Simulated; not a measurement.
# The perfect (9,0) C nanotube, part 3 of 4

What gap, if any, does the (9,0) C nanotube have, and how does it change with the functional and under strain?

DFT PBE, plane waves, PAW; relaxation of a wire's period (the session's first sound run).

So far, band gap (eV): step 3 (the perfect wire, PBE) 0.102; step 4 (LDA PBE, k-mesh 1×1×15) 0.107; step 5 (PBEsol PBE, k-mesh 1×1×15) 0.0994; step 6 (r2SCAN PBE, cutoff 500 eV, k-mesh 1×1×15) 0.107.

**8. Strain along the wire, period over the relaxed period 1.03**

This step: DFT PBE, plane waves, PAW; relaxation at a fixed period.

The period is set to 1.03 times the relaxed one and the atoms relax within it: strain changes bond lengths and angles, which shifts the bands against each other. Against the first PBE run of this kind, the mesh along the wire has 14 points against 19.

The cell differs from the one that the last finished run ended in (c 4.270 → 4.398 Å).

Contents of input.yaml:

```yaml
crystal:
  lattice:
    - [13.846, 0.0, 0.0]
    - [0.0, 13.739, 0.0]
    - [0.0, 0.0, 4.3978910553]
  atoms:
    - { symbol: C, position: [0.257645062, 0.588897586, 0.000475171] }
    - { symbol: C, position: [0.257645062, 0.411097972, 0.000475171] }
    - { symbol: C, position: [0.371040304, 0.72510665, 0.0004827] }
    - { symbol: C, position: [0.371040304, 0.274888908, 0.0004827] }
    - { symbol: C, position: [0.544784549, 0.755978178, 0.000474985] }
    - { symbol: C, position: [0.544784549, 0.24401738, 0.000474985] }
    - { symbol: C, position: [0.697568988, 0.667072423, 0.000475923] }
    - { symbol: C, position: [0.697568988, 0.332923135, 0.000475923] }
    - { symbol: C, position: [0.757911819, 0.499997779, 0.000483588] }
    - { symbol: C, position: [0.257645062, 0.588897586, 0.332858162] }
    - { symbol: C, position: [0.257645062, 0.411097972, 0.332858162] }
    - { symbol: C, position: [0.371040304, 0.72510665, 0.332850633] }
    - { symbol: C, position: [0.371040304, 0.274888908, 0.332850633] }
    - { symbol: C, position: [0.544784549, 0.755978178, 0.332858348] }
    - { symbol: C, position: [0.544784549, 0.24401738, 0.332858348] }
    - { symbol: C, position: [0.697568988, 0.667072423, 0.33285741] }
    - { symbol: C, position: [0.697568988, 0.332923135, 0.33285741] }
    - { symbol: C, position: [0.757911819, 0.499997779, 0.332849745] }
    - { symbol: C, position: [0.242086974, 0.499997779, 0.500483588] }
    - { symbol: C, position: [0.302429805, 0.667072423, 0.500475923] }
    - { symbol: C, position: [0.302429805, 0.332923135, 0.500475923] }
    - { symbol: C, position: [0.455214244, 0.755978178, 0.500474985] }
    - { symbol: C, position: [0.455214244, 0.24401738, 0.500474985] }
    - { symbol: C, position: [0.628958489, 0.72510665, 0.5004827] }
    - { symbol: C, position: [0.628958489, 0.274888908, 0.5004827] }
    - { symbol: C, position: [0.742353731, 0.588897586, 0.500475171] }
    - { symbol: C, position: [0.742353731, 0.411097972, 0.500475171] }
    - { symbol: C, position: [0.242086974, 0.499997779, 0.832849745] }
    - { symbol: C, position: [0.302429805, 0.667072423, 0.83285741] }
    - { symbol: C, position: [0.302429805, 0.332923135, 0.83285741] }
    - { symbol: C, position: [0.455214244, 0.755978178, 0.832858348] }
    - { symbol: C, position: [0.455214244, 0.24401738, 0.832858348] }
    - { symbol: C, position: [0.628958489, 0.72510665, 0.832850633] }
    - { symbol: C, position: [0.628958489, 0.274888908, 0.832850633] }
    - { symbol: C, position: [0.742353731, 0.588897586, 0.832858162] }
    - { symbol: C, position: [0.742353731, 0.411097972, 0.832858162] }
kpoints:
  mp_grid: { grid: [1, 1, 14] }
  band_path: { path: ["Γ", Z], npoints: 50 }
scf:
  occupations: { method: fermi_dirac, width: 0.05 }
hamiltonian:
  xc: pbe
relax:
  max_steps: 40
  f_tol: 0.02
output:
  stress: true
```

Launch:

```bash
$ dft run input.yaml --threads 4 --pin off --max-ram 16384MiB --backend cpu --events-out ev --progress --plain --runs-dir out
```

Numbers of over 12 decimals in the logs are rounded to 6 here.

The program printed:

```text
Warning: output.stress: scf.convergence.dr2_threshold = 1e-7 eV (the SCF's general default) is looser than the 3.6e-9 eV advised for a printed stress (1e-10 eV for each atom of the cell: 36). What an SCF threshold leaves in a stress goes as its square root, and in the free energy as the threshold itself, and one threshold admits the most on a small cell: [figures from the program's tests cut] Every solve of this run  [...]
[...]
Crystal: 36 atoms, lattice volume = 836.612 Å³
Basis set: ecut = 420 eV, 16353 PW (Γ), exchange–correlation on 192×192×60 points (8 copies of the dense FFT grid, shifted against one another)
Bands: 108, of which v1, the nominal top of the filled ones, is band 72 counted from 1 (71 counted from 0)
Symmetry: 8 space group operations
[...]
k-points: 8 of 14
[...]
SCF iter   1: F=—  HF=-9027.317074 eV  |F-HF|=—  |Δ(HF+E_count)|=         —  Δρ=2.27e-3  dr2=4.12e-2  ethr=1.77e-3  ⟨swp⟩=13.2  Hψ=6020  notcnv=0  defer=82
[...]
SCF iter   6: F=-9027.339574 eV  HF=-9027.339575 eV  |F-HF|=3.36e-7  |Δ(HF+E_count)|=   3.10e-6  Δρ=8.70e-6  dr2=5.52e-7  ethr=5.45e-9  ⟨swp⟩=2.4  Hψ=2633  notcnv=0
SCF 1 converged in 6 iterations: F = -9027.339574 eV  dr2 = 5.52e-7
[...]
relax step   1: F+E_penalty+E_count = -9027.33957422 eV  Δ(F+E_penalty+E_count) = +0.000e0 eV  max|allowed force component| = 9.782e-2 eV/Å  Δτ_max = 0.0000 Å  (6 SCF iters, dr2 threshold 1.00e-5 eV, accepted)
[...]
SCF iter   6: F=-9027.379029 eV  HF=-9027.379029 eV  |F-HF|=1.37e-7  |Δ(HF+E_count)|=   1.05e-6  Δρ=3.76e-6  dr2=2.20e-7  ethr=4.15e-10  ⟨swp⟩=3.1  Hψ=2872  notcnv=0
SCF 2 converged in 6 iterations: F = -9027.379029 eV  dr2 = 2.20e-7
[...]
relax step   2: F+E_penalty+E_count = -9027.37902864 eV  Δ(F+E_penalty+E_count) = -3.945e-2 eV  max|allowed force component| = 1.978e-2 eV/Å  Δτ_max = 0.0180 Å  (6 SCF iters, dr2 threshold 5.98e-7 eV, accepted)
[...]
SCF iter   3: F=-9027.379029 eV  HF=-9027.379029 eV  |F-HF|=1.33e-9  |Δ(HF+E_count)|=   1.15e-9  Δρ=1.24e-6  dr2=1.15e-8  ethr=3.83e-11  ⟨swp⟩=2.6  Hψ=2387  notcnv=0
SCF 3 converged in 3 iterations: F = -9027.379029 eV  dr2 = 1.15e-8
[...]
relax step   3: F+E_penalty+E_count = -9027.37902876 eV  Δ(F+E_penalty+E_count) = -1.171e-7 eV  max|allowed force component| = 1.970e-2 eV/Å  Δτ_max = 0.0000 Å  (3 SCF iters, accepted)
[...]
the band table was solved once a step of the walk had ended and its energy, with any forces and stress, was formed, with the checks that follow a solve (6178 applications of the Hamiltonian). They found nothing against the state; the energy, forces and stress were not computed again (output.eigenvalues in the input reference)
[...]
SCF converged after 3 iterations
Free energy (F): -9027.379029 eV
[...]
Internal energy: -9027.373441 eV  (E = F + TS)
E sigma→0 (E₀):  -9027.376235 eV
Entropy (-TS):   -0.005588 eV (-0.155 meV/atom)
Fermi energy:    0.037343 eV
[...]
--- Forces (eV/Å), atoms counted from 1 ---
  atom   1  C      0.01826681    -0.00737647     0.01109613
  atom   2  C      0.01826681     0.00737647     0.01109613
  atom   3  C      0.00989698    -0.01715507     0.01009995
  atom   4  C      0.00989698     0.01715507     0.01009995
  atom   5  C     -0.00291543    -0.01937669     0.01128132
  atom   6  C     -0.00291543     0.01937669     0.01128132
  atom   7  C     -0.01537743    -0.01214371     0.01117350
  atom   8  C     -0.01537743     0.01214371     0.01117350
  atom   9  C     -0.01970093     0.00000000     0.00992237
  atom  10  C      0.01826681    -0.00737647    -0.01109613
  atom  11  C      0.01826681     0.00737647    -0.01109613
  atom  12  C      0.00989698    -0.01715507    -0.01009995
  atom  13  C      0.00989698     0.01715507    -0.01009995
  atom  14  C     -0.00291543    -0.01937669    -0.01128132
  atom  15  C     -0.00291543     0.01937669    -0.01128132
  atom  16  C     -0.01537743    -0.01214371    -0.01117350
  atom  17  C     -0.01537743     0.01214371    -0.01117350
  atom  18  C     -0.01970093     0.00000000    -0.00992237
  atom  19  C      0.01970093     0.00000000     0.00992237
  atom  20  C      0.01537743    -0.01214371     0.01117350
  atom  21  C      0.01537743     0.01214371     0.01117350
  atom  22  C      0.00291543    -0.01937669     0.01128132
  atom  23  C      0.00291543     0.01937669     0.01128132
  atom  24  C     -0.00989698    -0.01715507     0.01009995
  atom  25  C     -0.00989698     0.01715507     0.01009995
  atom  26  C     -0.01826681    -0.00737647     0.01109613
  atom  27  C     -0.01826681     0.00737647     0.01109613
  atom  28  C      0.01970093     0.00000000    -0.00992237
  atom  29  C      0.01537743    -0.01214371    -0.01117350
  atom  30  C      0.01537743     0.01214371    -0.01117350
  atom  31  C      0.00291543    -0.01937669    -0.01128132
  atom  32  C      0.00291543     0.01937669    -0.01128132
  atom  33  C     -0.00989698    -0.01715507    -0.01009995
  atom  34  C     -0.00989698     0.01715507    -0.01009995
  atom  35  C     -0.01826681    -0.00737647    -0.01109613
  atom  36  C     -0.01826681     0.00737647    -0.01109613
  max |Σ_I F_I| component: 1.04e-17 eV/Å
--- Stress (GPa, compression-positive) ---
       -0.239608       0.000000       0.000000
        0.000000      -0.244326       0.000000
        0.000000       0.000000     -10.600926
  P = ⅓ Tr σ = -3.6950 GPa (-36.950 kbar)
--- Band table (eV; the first three rows and the last of 8) ---
  k-point 0: bands = [... 68 lower, -1.3492, -1.3488, -0.1114, -0.1111, 0.1835, 0.1891, 0.4278, 0.7003, ... 32 higher]
  k-point 1: bands = [... 68 lower, -1.3614, -1.3609, -0.5308, -0.5298, 0.5949, 0.5995, 0.6286, 0.9027, ... 32 higher]
  k-point 2: bands = [... 68 lower, -1.4012, -1.4007, -1.0689, -1.0681, 1.1113, 1.1172, 1.1226, 1.4028, ... 32 higher]
  k-point 7: bands = [... 68 lower, -2.1909, -2.1909, -2.1887, -2.1887, 2.0944, 2.0944, 2.0993, 2.0993, ... 32 higher]
--- Relaxed structure (3 steps of the walk, 3 accepted, 0 SCFs on fresh bases) ---
  F+E_penalty+E_count = -9027.37902876 eV   max|allowed force component| = 1.970e-2 eV/Å
  atoms:
    - { symbol: C, position: [0.258858, 0.588454, 0.000794118] }
    - { symbol: C, position: [0.258858, 0.411541, 0.000794118] }
    - { symbol: C, position: [0.371686, 0.723982, 0.000801075] }
    - { symbol: C, position: [0.371686, 0.276013, 0.000801075] }
    - { symbol: C, position: [0.544561, 0.754703, 0.000794291] }
    - { symbol: C, position: [0.544561, 0.245293, 0.000794291] }
    - { symbol: C, position: [0.696580, 0.666240, 0.000795105] }
    - { symbol: C, position: [0.696580, 0.333756, 0.000795105] }
    - { symbol: C, position: [0.756612, 0.499997779, 0.000802017] }
    - { symbol: C, position: [0.258858, 0.588454, 0.332539] }
    - { symbol: C, position: [0.258858, 0.411541, 0.332539] }
    - { symbol: C, position: [0.371686, 0.723982, 0.332532] }
    - { symbol: C, position: [0.371686, 0.276013, 0.332532] }
    - { symbol: C, position: [0.544561, 0.754703, 0.332539] }
    - { symbol: C, position: [0.544561, 0.245293, 0.332539] }
    - { symbol: C, position: [0.696580, 0.666240, 0.332538] }
    - { symbol: C, position: [0.696580, 0.333756, 0.332538] }
    - { symbol: C, position: [0.756612, 0.499997779, 0.332531] }
    - { symbol: C, position: [0.243386, 0.499997779, 0.500802] }
    - { symbol: C, position: [0.303418, 0.666240, 0.500795] }
    - { symbol: C, position: [0.303418, 0.333756, 0.500795] }
    - { symbol: C, position: [0.455438, 0.754703, 0.500794] }
    - { symbol: C, position: [0.455438, 0.245293, 0.500794] }
    - { symbol: C, position: [0.628313, 0.723982, 0.500801] }
    - { symbol: C, position: [0.628313, 0.276013, 0.500801] }
    - { symbol: C, position: [0.741141, 0.588454, 0.500794] }
    - { symbol: C, position: [0.741141, 0.411541, 0.500794] }
    - { symbol: C, position: [0.243386, 0.499997779, 0.832531] }
    - { symbol: C, position: [0.303418, 0.666240, 0.832538] }
    - { symbol: C, position: [0.303418, 0.333756, 0.832538] }
    - { symbol: C, position: [0.455438, 0.754703, 0.832539] }
    - { symbol: C, position: [0.455438, 0.245293, 0.832539] }
    - { symbol: C, position: [0.628313, 0.723982, 0.832532] }
    - { symbol: C, position: [0.628313, 0.276013, 0.832532] }
    - { symbol: C, position: [0.741141, 0.588454, 0.832539] }
    - { symbol: C, position: [0.741141, 0.411541, 0.832539] }
```

The job ended after 2.1 min (4 threads of Arm Neoverse V1, shared host; peak memory 3.4 GiB).

The steps of the relaxation:

```csv
step,energy less that of the first step (eV),largest force component (eV/Å)
1,0.0000,0.0978
2,-0.0395,0.0198
3,-0.0395,0.0197
```

The run keeps the 8 symmetry operations that it works with, so distortions that break them were not tested.

The atoms that moved most (Å):

```
atom      dx      dy      dz  length
  C9  -0.018   0.000   0.001   0.018
 C18  -0.018   0.000  -0.001   0.018
 C19   0.018   0.000   0.001   0.018
 C28   0.018   0.000  -0.001   0.018
 C27  -0.017   0.006   0.001   0.018
 C36  -0.017   0.006  -0.001   0.018
 C26  -0.017  -0.006   0.001   0.018
 C35  -0.017  -0.006  -0.001   0.018
```

Final coordinates:

```
C
1.0
    13.84600    0.00000    0.00000
     0.00000   13.73900    0.00000
     0.00000    0.00000    4.39789
C
36
Cartesian
  3.5842 8.0848 0.0035
  3.5842 5.6542 0.0035
  5.1464 9.9468 0.0035
  5.1464 3.7921 0.0035
  7.5400 10.3689 0.0035
  7.5400 3.3701 0.0035
  9.6449 9.1535 0.0035
  9.6449 4.5855 0.0035
  10.4761 6.8695 0.0035
  3.5842 8.0848 1.4625
  3.5842 5.6542 1.4625
  5.1464 9.9468 1.4624
  5.1464 3.7921 1.4624
  7.5400 10.3689 1.4625
  7.5400 3.3701 1.4625
  9.6449 9.1535 1.4625
  9.6449 4.5855 1.4625
  10.4761 6.8695 1.4624
  3.3699 6.8695 2.2025
  4.2011 9.1535 2.2024
  4.2011 4.5855 2.2024
  6.3060 10.3689 2.2024
  6.3060 3.3701 2.2024
  8.6996 9.9468 2.2025
  8.6996 3.7921 2.2025
  10.2618 8.0848 2.2024
  10.2618 5.6542 2.2024
  3.3699 6.8695 3.6614
  4.2011 9.1535 3.6614
  4.2011 4.5855 3.6614
  6.3060 10.3689 3.6614
  6.3060 3.3701 3.6614
  8.6996 9.9468 3.6614
  8.6996 3.7921 3.6614
  10.2618 8.0848 3.6614
  10.2618 5.6542 3.6614
```

This step gave:

```
energy at zero smearing : -9027.3762 eV
band gap                : 0.2946 eV
```

The electronic bands at the labelled points (eV, zero at the Fermi level):

```
  point  band 69  band 70  band 71  band 72  band 73  band 74  band 75  band 76
      Γ    -1.39    -1.39    -0.15    -0.15     0.15     0.15     0.39     0.66
halfway    -1.90    -1.90    -1.57    -1.57     1.59     1.59     1.83     1.84
      Z    -2.23    -2.23    -2.23    -2.23     2.06     2.06     2.06     2.06
```

The gap is 0.295 eV, against 0.102 eV under PBE at the relaxed period.

**9. At a strained period, period over the relaxed period 1.06**

The period is set to 1.06 times the relaxed one and the atoms relax within it: strain changes bond lengths and angles, which shifts the bands against each other. Against the first PBE run of this kind, the mesh along the wire has 14 points against 19.

The cell differs from the one that the last finished run ended in (c 4.398 → 4.526 Å).

input.yaml, as its differences from that of step 8:

```diff
@@ -4,3 +4,3 @@
     - [0.0, 13.739, 0.0]
-    - [0.0, 0.0, 4.3978910553]
+    - [0.0, 0.0, 4.5259849695]
   atoms:
```

The program printed:

```text
[...]
Crystal: 36 atoms, lattice volume = 860.979 Å³
Basis set: ecut = 420 eV, 16877 PW (Γ), exchange–correlation on 192×192×64 points (8 copies of the dense FFT grid, shifted against one another)
Bands: 108, of which v1, the nominal top of the filled ones, is band 72 counted from 1 (71 counted from 0)
Symmetry: 8 space group operations
[...]
- { symbol: C, position: [0.544320, 0.246672, 0.000978624] }
    - { symbol: C, position: [0.695515, 0.665339, 0.000978923] }
    - { symbol: C, position: [0.695515, 0.334656, 0.000978923] }
[...]
- { symbol: C, position: [0.627616, 0.722767, 0.832356] }
    - { symbol: C, position: [0.627616, 0.277229, 0.832356] }
    - { symbol: C, position: [0.739836, 0.587974, 0.832356] }
    - { symbol: C, position: [0.739836, 0.412021, 0.832356] }
[key lines of the parts left out:]
SCF converged after 4 iterations
Free energy (F): -9025.049859 eV
Fermi energy:    -0.132096 eV
P = ⅓ Tr σ = -6.6296 GPa (-66.296 kbar)
```

Run time: 2.2 min. Hardware: 4 threads; peak memory 3.4 GiB; 8.6 min of CPU time.

The steps of the relaxation:

| step | energy less that of the first step (eV) | largest force component (eV/Å) |
| --- | --- | --- |
| 1 | 0.0000 | 0.1585 |
| 2 | -0.1072 | 0.0259 |
| 3 | -0.1098 | 0.0206 |
| 4 | -0.1099 | 0.0002 |

The run keeps the 8 symmetry operations that it works with, so distortions that break them were not tested.

The atoms that moved most (Å):

```csv
atom,dx,dy,dz,length
C19,0.037,0.000,0.002,0.037
C28,0.037,0.000,-0.002,0.037
C9,-0.037,0.000,0.002,0.037
C18,-0.037,0.000,-0.002,0.037
C24,-0.019,-0.032,0.002,0.037
C33,-0.019,-0.032,-0.002,0.037
C12,0.019,-0.032,-0.002,0.037
C3,0.019,-0.032,0.002,0.037
```

The relaxed structure:

```cif
data_structure
_symmetry_space_group_name_H-M 'P 1'
_symmetry_Int_Tables_number 1
_cell_length_a 13.8460
_cell_length_b 13.7390
_cell_length_c 4.5260
_cell_angle_alpha 90.000
_cell_angle_beta 90.000
_cell_angle_gamma 90.000
_cell_volume 860.98
loop_
_atom_site_label
_atom_site_type_symbol
_atom_site_fract_x
_atom_site_fract_y
_atom_site_fract_z
_atom_site_occupancy
C1 C 0.26016 0.58797 0.00098 1
C2 C 0.26016 0.41202 0.00098 1
C3 C 0.37238 0.72277 0.00098 1
C4 C 0.37238 0.27723 0.00098 1
C5 C 0.54432 0.75332 0.00098 1
C6 C 0.54432 0.24667 0.00098 1
C7 C 0.69551 0.66534 0.00098 1
C8 C 0.69551 0.33466 0.00098 1
C9 C 0.75522 0.50000 0.00098 1
C10 C 0.26016 0.58797 0.33236 1
C11 C 0.26016 0.41202 0.33236 1
C12 C 0.37238 0.72277 0.33236 1
C13 C 0.37238 0.27723 0.33236 1
C14 C 0.54432 0.75332 0.33235 1
C15 C 0.54432 0.24667 0.33235 1
C16 C 0.69551 0.66534 0.33235 1
C17 C 0.69551 0.33466 0.33235 1
C18 C 0.75522 0.50000 0.33235 1
C19 C 0.24478 0.50000 0.50098 1
C20 C 0.30448 0.66534 0.50098 1
C21 C 0.30448 0.33466 0.50098 1
C22 C 0.45568 0.75332 0.50098 1
C23 C 0.45568 0.24667 0.50098 1
C24 C 0.62762 0.72277 0.50098 1
C25 C 0.62762 0.27723 0.50098 1
C26 C 0.73984 0.58797 0.50098 1
C27 C 0.73984 0.41202 0.50098 1
C28 C 0.24478 0.50000 0.83235 1
C29 C 0.30448 0.66534 0.83235 1
C30 C 0.30448 0.33466 0.83235 1
C31 C 0.45568 0.75332 0.83235 1
C32 C 0.45568 0.24667 0.83235 1
C33 C 0.62762 0.72277 0.83236 1
C34 C 0.62762 0.27723 0.83236 1
C35 C 0.73984 0.58797 0.83236 1
C36 C 0.73984 0.41202 0.83236 1
```

Numbers from this step:

```yaml
energy_at_zero_smearing: -9025.0497 eV
band_gap: 0.6746 eV
```

The gap is 0.675 eV, against 0.102 eV under PBE at the relaxed period.

(Part 3 of 4 ends here.)

[Logs are printed without paths, hosts, clocks, repeated set-up lines and the standing remarks that a program may print on its own settings, such as how far it seeks lower states.]

[Hosts, paths, dates, database ids (printed as entryN), source tags and the programs' standing remarks are cut or masked in the printed files.]
